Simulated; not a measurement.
CdSe placed in the structure of InSe (space group No. 12): a relaxation of cell and atoms (PBEsol). The start is a rough guess from atomic radii.

```yaml
crystal:
  lattice:
    - [5.85578061, -2.06501239, 0.0]
    - [5.85578061, 2.06501239, 0.0]
    - [-1.73192483, 0.0, 4.79541405]
  atoms:
    - { symbol: Cd, position: [0.11179675, 0.11179675, 0.95315864] }
    - { symbol: Cd, position: [0.88820325, 0.88820325, 0.04684136] }
    - { symbol: Se, position: [0.33907241, 0.33907241, 0.33104438] }
    - { symbol: Se, position: [0.66092759, 0.66092759, 0.66895562] }
kpoints:
  mp_grid: { grid: [6, 6, 4] }
hamiltonian:
  xc: pbesol
scf:
  occupations: { method: fermi_dirac, width: 0.03 }
relax:
  f_tol: 0.01
  cell: {}
  max_steps: 120
output:
  write_density: true
  write_potential: true
  elf: true
  volumetric_format: npy
```

The trajectory has 25 recorded frames, each with positions in Å and forces in eV/Å. The last, and any step after a large change of cell, is solved on a basis re-selected at its cell; pressure is positive in compression.

Step 1: energy 0.0 meV/atom from step 1, largest force component 0.847 eV/Å, pressure -2.51 GPa
```xyz
4
Lattice="5.8558 -2.0650 0.0000 5.8558 2.0650 0.0000 -1.7319 0.0000 4.7954" Properties=species:S:1:pos:R:3:forces:R:3 pbc="T T T"
Cd   -0.3415    0.0000    4.5708    0.8467    0.0000   -0.2104
Cd   10.3211    0.0000    0.2246   -0.8467    0.0000    0.2104
Se    3.3977    0.0000    1.5875    0.3470    0.0000    0.0786
Se    6.5819    0.0000    3.2079   -0.3470    0.0000   -0.0786
```

Step 2: energy -86.0 meV/atom from step 1, largest force component 0.246 eV/Å, pressure -0.40 GPa
```xyz
4
Lattice="5.6037 -2.0567 0.0723 5.6037 2.0567 0.0723 -1.5982 0.0000 4.6687" Properties=species:S:1:pos:R:3:forces:R:3 pbc="T T T"
Cd   -0.1043    0.0000    4.4536    0.2462    0.0000   -0.0160
Cd    9.7136    0.0000    0.3596   -0.2462    0.0000    0.0160
Se    3.3488    0.0000    1.7444    0.0216    0.0000   -0.0939
Se    6.2605    0.0000    3.0689   -0.0216    0.0000    0.0939
```

Step 3: energy -113.3 meV/atom from step 1, largest force component 0.183 eV/Å, pressure +0.35 GPa
```xyz
4
Lattice="5.4794 -2.1009 0.2546 5.4794 2.1009 0.2546 -1.4121 0.0000 4.5494" Properties=species:S:1:pos:R:3:forces:R:3 pbc="T T T"
Cd    0.1243    0.0000    4.4091    0.0567    0.0000   -0.0298
Cd    9.4223    0.0000    0.6495   -0.0567    0.0000    0.0298
Se    3.3286    0.0000    1.8465    0.0547    0.0000   -0.1827
Se    6.2180    0.0000    3.2122   -0.0547    0.0000    0.1827
```

Step 4: energy -148.2 meV/atom from step 1, largest force component 0.222 eV/Å, pressure +0.51 GPa
```xyz
4
Lattice="5.3952 -2.1513 0.5055 5.3952 2.1513 0.5055 -1.1817 0.0000 4.4826" Properties=species:S:1:pos:R:3:forces:R:3 pbc="T T T"
Cd    0.3851    0.0000    4.5023   -0.0682    0.0000   -0.0310
Cd    9.2236    0.0000    0.9915    0.0682    0.0000    0.0310
Se    3.4145    0.0000    1.9309    0.1032    0.0000   -0.2221
Se    6.1943    0.0000    3.5628   -0.1032    0.0000    0.2221
```

Step 5: energy -180.2 meV/atom from step 1, largest force component 0.168 eV/Å, pressure +0.33 GPa
```xyz
4
Lattice="5.3848 -2.1955 0.7805 5.3848 2.1955 0.7805 -0.9535 0.0000 4.4149" Properties=species:S:1:pos:R:3:forces:R:3 pbc="T T T"
Cd    0.6382    0.0000    4.6027   -0.1683    0.0000    0.0603
Cd    9.1780    0.0000    1.3732    0.1683    0.0000   -0.0603
Se    3.5526    0.0000    1.9853    0.0979    0.0000    0.0025
Se    6.2635    0.0000    3.9906   -0.0979    0.0000   -0.0025
```

Step 6: energy -180.5 meV/atom from step 1, largest force component 0.313 eV/Å, pressure -1.83 GPa
```xyz
4
Lattice="5.3582 -2.2276 1.0467 5.3582 2.2276 1.0467 -0.7276 0.0000 4.3321" Properties=species:S:1:pos:R:3:forces:R:3 pbc="T T T"
Cd    0.8633    0.0000    4.7262   -0.0024    0.0000    0.0369
Cd    9.1255    0.0000    1.6993    0.0024    0.0000   -0.0369
Se    3.7116    0.0000    2.1069   -0.2697    0.0000   -0.3131
Se    6.2772    0.0000    4.3186    0.2697    0.0000    0.3131
```

Step 7 (rejected): energy -159.1 meV/atom from step 1, largest force component 0.665 eV/Å, pressure +0.22 GPa
```xyz
4
Lattice="5.6310 -2.1831 1.0399 5.6310 2.1831 1.0399 -0.8138 0.0000 4.2729" Properties=species:S:1:pos:R:3:forces:R:3 pbc="T T T"
Cd    0.7080    0.0000    4.6061    0.3534    0.0000    0.6653
Cd    9.7401    0.0000    1.7466   -0.3534    0.0000   -0.6653
Se    3.8415    0.0000    1.9633   -0.3263    0.0000    0.3610
Se    6.6066    0.0000    4.3895    0.3263    0.0000   -0.3610
```

Step 8: energy -200.0 meV/atom from step 1, largest force component 0.125 eV/Å, pressure -0.30 GPa
```xyz
4
Lattice="5.4613 -2.1878 1.0582 5.4613 2.1878 1.0582 -0.7487 0.0000 4.2555" Properties=species:S:1:pos:R:3:forces:R:3 pbc="T T T"
Cd    0.8198    0.0000    4.6946   -0.1012    0.0000    0.1252
Cd    9.3541    0.0000    1.6772    0.1012    0.0000   -0.1252
Se    3.7022    0.0000    2.0540    0.0808    0.0000    0.0458
Se    6.4717    0.0000    4.3179   -0.0808    0.0000   -0.0458
```

Step 9: energy -213.8 meV/atom from step 1, largest force component 0.228 eV/Å, pressure +0.04 GPa
```xyz
4
Lattice="5.5271 -2.1505 1.0547 5.5271 2.1505 1.0547 -0.7710 0.0000 4.1741" Properties=species:S:1:pos:R:3:forces:R:3 pbc="T T T"
Cd    0.7885    0.0000    4.6844   -0.0905    0.0000    0.2283
Cd    9.4947    0.0000    1.5991    0.0905    0.0000   -0.2283
Se    3.7685    0.0000    2.0249    0.0885    0.0000    0.1257
Se    6.5148    0.0000    4.2586   -0.0885    0.0000   -0.1257
```

Step 10: energy -237.6 meV/atom from step 1, largest force component 0.357 eV/Å, pressure -0.06 GPa
```xyz
4
Lattice="5.6362 -2.1095 1.0598 5.6362 2.1095 1.0598 -0.7991 0.0000 4.0749" Properties=species:S:1:pos:R:3:forces:R:3 pbc="T T T"
Cd    0.7558    0.0000    4.6925   -0.0171    0.0000    0.3567
Cd    9.7175    0.0000    1.5020    0.0171    0.0000   -0.3567
Se    3.8746    0.0000    1.9874    0.0457    0.0000    0.1960
Se    6.5987    0.0000    4.2071   -0.0457    0.0000   -0.1960
```

Step 11: energy -278.3 meV/atom from step 1, largest force component 0.492 eV/Å, pressure +0.27 GPa
```xyz
4
Lattice="5.7675 -2.0541 1.1016 5.7675 2.0541 1.1016 -0.8037 0.0000 3.9379" Properties=species:S:1:pos:R:3:forces:R:3 pbc="T T T"
Cd    0.7707    0.0000    4.7136   -0.0030    0.0000    0.4920
Cd    9.9607    0.0000    1.4275    0.0030    0.0000   -0.4920
Se    4.0067    0.0000    1.9664    0.0246    0.0000    0.2828
Se    6.7247    0.0000    4.1747   -0.0246    0.0000   -0.2828
```

Step 12: energy -322.2 meV/atom from step 1, largest force component 0.476 eV/Å, pressure +0.54 GPa
```xyz
4
Lattice="5.9017 -2.0017 1.1345 5.9017 2.0017 1.1345 -0.8165 0.0000 3.8532" Properties=species:S:1:pos:R:3:forces:R:3 pbc="T T T"
Cd    0.7981    0.0000    4.7894    0.0154    0.0000    0.4757
Cd   10.1889    0.0000    1.3328   -0.0154    0.0000   -0.4757
Se    4.1373    0.0000    1.9526    0.0090    0.0000    0.2427
Se    6.8496    0.0000    4.1695   -0.0090    0.0000   -0.2427
```

Step 13: energy -359.9 meV/atom from step 1, largest force component 0.174 eV/Å, pressure +0.29 GPa
```xyz
4
Lattice="6.0479 -1.9469 1.1164 6.0479 1.9469 1.1164 -0.8745 0.0000 3.8595" Properties=species:S:1:pos:R:3:forces:R:3 pbc="T T T"
Cd    0.8248    0.0000    4.9637   -0.0464    0.0000    0.1743
Cd   10.3966    0.0000    1.1286    0.0464    0.0000   -0.1743
Se    4.2641    0.0000    1.9528    0.0598    0.0000   -0.0164
Se    6.9572    0.0000    4.1394   -0.0598    0.0000    0.0164
```

Step 14: energy -370.0 meV/atom from step 1, largest force component 0.046 eV/Å, pressure -0.39 GPa
```xyz
4
Lattice="6.3060 -1.9379 1.2176 6.3060 1.9379 1.2176 -0.8679 0.0000 3.8279" Properties=species:S:1:pos:R:3:forces:R:3 pbc="T T T"
Cd    0.9538    0.0000    5.1107   -0.0085    0.0000    0.0357
Cd   10.7901    0.0000    1.1525    0.0085    0.0000   -0.0357
Se    4.4586    0.0000    1.9287    0.0463    0.0000    0.0030
Se    7.2854    0.0000    4.3345   -0.0463    0.0000   -0.0030
```

Step 15 (rejected): energy -367.8 meV/atom from step 1, largest force component 0.036 eV/Å, pressure +0.85 GPa
```xyz
4
Lattice="6.1404 -1.9198 1.0803 6.1404 1.9198 1.0803 -0.9314 0.0000 3.8248" Properties=species:S:1:pos:R:3:forces:R:3 pbc="T T T"
Cd    0.7898    0.0000    5.1040   -0.0277    0.0000   -0.0353
Cd   10.5596    0.0000    0.8814    0.0277    0.0000    0.0353
Se    4.3755    0.0000    1.8175   -0.0278    0.0000    0.0362
Se    6.9738    0.0000    4.1679    0.0278    0.0000   -0.0362
```

Step 16: energy -371.8 meV/atom from step 1, largest force component 0.014 eV/Å, pressure +0.02 GPa
```xyz
4
Lattice="6.2052 -1.9331 1.1710 6.2052 1.9331 1.1710 -0.8763 0.0000 3.8298" Properties=species:S:1:pos:R:3:forces:R:3 pbc="T T T"
Cd    0.8910    0.0000    5.1145    0.0044    0.0000    0.0054
Cd   10.6431    0.0000    1.0572   -0.0044    0.0000   -0.0054
Se    4.4154    0.0000    1.8936   -0.0139    0.0000   -0.0140
Se    7.1186    0.0000    4.2782    0.0139    0.0000    0.0140
```

Step 17: energy -371.9 meV/atom from step 1, largest force component 0.007 eV/Å, pressure +0.01 GPa
```xyz
4
Lattice="6.1989 -1.9332 1.1914 6.1989 1.9332 1.1914 -0.8577 0.0000 3.8369" Properties=species:S:1:pos:R:3:forces:R:3 pbc="T T T"
Cd    0.9096    0.0000    5.1425   -0.0068    0.0000    0.0024
Cd   10.6305    0.0000    1.0772    0.0068    0.0000   -0.0024
Se    4.4160    0.0000    1.8939    0.0040    0.0000   -0.0011
Se    7.1241    0.0000    4.3258   -0.0040    0.0000    0.0011
```

Step 18: energy -371.9 meV/atom from step 1, largest force component 0.008 eV/Å, pressure -0.06 GPa
```xyz
4
Lattice="6.1923 -1.9338 1.1964 6.1923 1.9338 1.1964 -0.8517 0.0000 3.8396" Properties=species:S:1:pos:R:3:forces:R:3 pbc="T T T"
Cd    0.9095    0.0000    5.1534    0.0058    0.0000    0.0014
Cd   10.6234    0.0000    1.0789   -0.0058    0.0000   -0.0014
Se    4.4154    0.0000    1.8917   -0.0080    0.0000   -0.0011
Se    7.1175    0.0000    4.3406    0.0080    0.0000    0.0011
```

Step 19: energy -371.9 meV/atom from step 1, largest force component 0.001 eV/Å, pressure 0.00 GPa
```xyz
4
Lattice="6.1900 -1.9333 1.1948 6.1900 1.9333 1.1948 -0.8523 0.0000 3.8388" Properties=species:S:1:pos:R:3:forces:R:3 pbc="T T T"
Cd    0.9078    0.0000    5.1516    0.0008    0.0000    0.0001
Cd   10.6198    0.0000    1.0768   -0.0008    0.0000   -0.0001
Se    4.4125    0.0000    1.8907    0.0014    0.0000    0.0006
Se    7.1152    0.0000    4.3377   -0.0014    0.0000   -0.0006
```

Step 20: energy -375.6 meV/atom from step 1, largest force component 0.003 eV/Å, pressure +0.33 GPa
```xyz
4
Lattice="6.1900 -1.9333 1.1948 6.1900 1.9333 1.1948 -0.8523 0.0000 3.8388" Properties=species:S:1:pos:R:3:forces:R:3 pbc="T T T"
Cd    0.9078    0.0000    5.1516    0.0031    0.0000    0.0003
Cd   10.6198    0.0000    1.0768   -0.0031    0.0000   -0.0003
Se    4.4125    0.0000    1.8907    0.0005    0.0000    0.0004
Se    7.1152    0.0000    4.3377   -0.0005    0.0000   -0.0004
```

Step 21: energy -377.2 meV/atom from step 1, largest force component 0.008 eV/Å, pressure +0.22 GPa
```xyz
4
Lattice="6.2584 -1.9294 1.2588 6.2584 1.9294 1.2588 -0.8201 0.0000 3.8405" Properties=species:S:1:pos:R:3:forces:R:3 pbc="T T T"
Cd    0.9869    0.0000    5.1900    0.0085    0.0000    0.0033
Cd   10.7098    0.0000    1.1681   -0.0085    0.0000   -0.0033
Se    4.4687    0.0000    1.9200   -0.0071    0.0000   -0.0051
Se    7.2280    0.0000    4.4381    0.0071    0.0000    0.0051
```

Step 22: energy -377.4 meV/atom from step 1, largest force component 0.019 eV/Å, pressure -0.34 GPa
```xyz
4
Lattice="6.3811 -1.9482 1.3285 6.3811 1.9482 1.3285 -0.7994 0.0000 3.8225" Properties=species:S:1:pos:R:3:forces:R:3 pbc="T T T"
Cd    1.0836    0.0000    5.2068   -0.0011    0.0000    0.0029
Cd   10.8792    0.0000    1.2726    0.0011    0.0000   -0.0029
Se    4.5471    0.0000    1.9484   -0.0193    0.0000   -0.0069
Se    7.4158    0.0000    4.5311    0.0193    0.0000    0.0069
```

Step 23: energy -377.9 meV/atom from step 1, largest force component 0.009 eV/Å, pressure -0.10 GPa
```xyz
4
Lattice="6.3927 -1.9303 1.3229 6.3927 1.9303 1.3229 -0.8074 0.0000 3.8413" Properties=species:S:1:pos:R:3:forces:R:3 pbc="T T T"
Cd    1.0774    0.0000    5.2362   -0.0034    0.0000   -0.0020
Cd   10.9007    0.0000    1.2509    0.0034    0.0000    0.0020
Se    4.5533    0.0000    1.9424   -0.0056    0.0000    0.0094
Se    7.4248    0.0000    4.5447    0.0056    0.0000   -0.0094
```

Step 24: energy -377.9 meV/atom from step 1, largest force component 0.000 eV/Å, pressure 0.00 GPa
```xyz
4
Lattice="6.3852 -1.9314 1.3306 6.3852 1.9314 1.3306 -0.7988 0.0000 3.8348" Properties=species:S:1:pos:R:3:forces:R:3 pbc="T T T"
Cd    1.0836    0.0000    5.2279    0.0005    0.0000   -0.0004
Cd   10.8879    0.0000    1.2681   -0.0005    0.0000    0.0004
Se    4.5503    0.0000    1.9482    0.0001    0.0000    0.0002
Se    7.4212    0.0000    4.5478   -0.0001    0.0000   -0.0002
```

Step 25: energy -378.0 meV/atom from step 1, largest force component 0.001 eV/Å, pressure 0.00 GPa
```xyz
4
Lattice="6.3852 -1.9314 1.3306 6.3852 1.9314 1.3306 -0.7988 0.0000 3.8348" Properties=species:S:1:pos:R:3:forces:R:3 pbc="T T T"
Cd    1.0836    0.0000    5.2279    0.0005    0.0000   -0.0003
Cd   10.8879    0.0000    1.2681   -0.0005    0.0000    0.0003
Se    4.5503    0.0000    1.9482    0.0001    0.0000    0.0001
Se    7.4212    0.0000    4.5478   -0.0001    0.0000   -0.0001
```

In 23 steps the volume changed by -14.9 %; between the first SCF and the last, each on a basis chosen for its cell, the energy fell by 378 meV an atom. Final cell: the symmetry is Cmcm (No. 63, orthorhombic); conventional cell a = 3.863 Å, b = 13.045 Å, c = 3.917 Å, 24.67 Å³ an atom. Cd has 5 Se at 2.72–2.79 Å; Se has 5 Cd at 2.72–2.79 Å.

Command: `dft run input.yaml --threads 2 --pin off --max-ram 2211MiB --backend cpu --events-out ev --progress --plain --runs-dir out`.

**Question.** What wall time did it need on 2 threads of Intel(R) Xeon(R) Processor @ 2.50GHz (Skylake/Cascade Lake) (shared host), and what peak of host memory did it reach?

**Answer.** About 6.2 min, with a peak of 0.59 GiB.

All values are calculated for a non-magnetic cell, which may be hypothetical.

Overlapping bands make a metal at that level, for which these meshes are coarse; small forces, stresses and energy differences are uncertain. A small overlap in a semilocal functional can be an artefact that a hybrid or GW lifts.
